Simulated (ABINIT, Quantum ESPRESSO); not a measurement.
Given: the input of a run of Quantum ESPRESSO 7.5 on GaF. Atoms were shifted at random by some hundredths of an Å from the given cell, which wasn't relaxed again for these runs. 

File pw.in:

```
&CONTROL
  calculation = 'scf'
  prefix = 'pwscf'
  outdir = './tmp'
  pseudo_dir = './pseudo'
  tprnfor = .true.
  tstress = .true.
  disk_io = 'nowf'
/
&SYSTEM
  ibrav = 0
  nat = 2
  ntyp = 2
  ecutwfc = 70
  ecutrho = 560
  nbnd = 16
  occupations = 'smearing'
  smearing = 'fd'
  degauss = 0.00367493
/
&ELECTRONS
  conv_thr = 4d-10
  electron_maxstep = 120
  mixing_beta = 0.5
/
ATOMIC_SPECIES
Ga    69.7230 Ga.pbe-dn-kjpaw_psl.1.0.0.UPF
F     18.9984 f_pbe_v1.4.uspp.F.UPF
CELL_PARAMETERS angstrom
   0.0000000000    2.5769602800    2.5769602800
   2.5769602800    0.0000000000    2.5769602800
   2.5769602800    2.5769602800    0.0000000000
ATOMIC_POSITIONS crystal
Ga     0.2490470000    0.2369420000    0.2542170000
F     -0.0037110000   -0.0095250000    0.0075270000
K_POINTS automatic
9 9 9 0 0 0
```

Potentials or basis: SSSP 1.3 efficiency PBE.

Run with:

```sh
$ OMP_NUM_THREADS=1 pw.x -in pw.in > pw.out
```

Problem. What does the same run look like in ABINIT 10.8.3 (patched build)? Potentials or basis there: JTH PAW PBE v2.0, cutoff 626 eV.

Solution. As run (cutoffs and basis follow the program's own potentials, and thresholds, step limits or extra output files can differ):

File run.abi:

```
# Pseudopotentials
pp_dirpath "./"
pseudos "Ga.GGA_PBE-JTH.xml, F.GGA_PBE-JTH.xml"

# Structure
acell 3*1.0 Angstrom
rprim
     0.0000000000     2.5769602800     2.5769602800
     2.5769602800     0.0000000000     2.5769602800
     2.5769602800     2.5769602800     0.0000000000
ntypat 2
znucl 31 9
natom 2
typat 1 2
xcart
     2.3918211293     2.4507694429     2.3666445261
    -0.0097297588     0.0185829628    -0.0644559999
chkprim 0
chksymtnons 0
tolsym 1.0e-6

# Plane-wave basis
ecut 23.0
pawecutdg 45.0
pawxcdev 0

# k points
kptopt 1
ngkpt 9 9 9
nshiftk 1
shiftk 0.0 0.0 0.0

# Exchange and correlation
ixc 11

# Bands and occupations
nband 14
occopt 3
tsmear 0.00183747

# SCF cycle
nstep 100
tolvrs 1.0e-9

# Output
iomode 3
prtwf 0
prtden 0
prteig 0
prtebands 0
enunit 2
```

Potentials or basis: JTH PAW PBE v2.0.

Run with:

```bash
$ abinit run.abi > log 2>&1
```

Both were run:

|  | Quantum ESPRESSO | ABINIT |
| --- | --- | --- |
| Pressure | 14.4 GPa | 14.3 GPa |
| Energy over the undisturbed cell | 0.1 meV/atom | 0.0 meV/atom |

The cell lies far from this level's equilibrium.

Pressure is positive in compression.

Wall time with 2 atoms in the input: PBE single point in Quantum ESPRESSO, 4.2 min on one thread of Arm Neoverse V2. The hosts were shared with other jobs, which can slow a run.
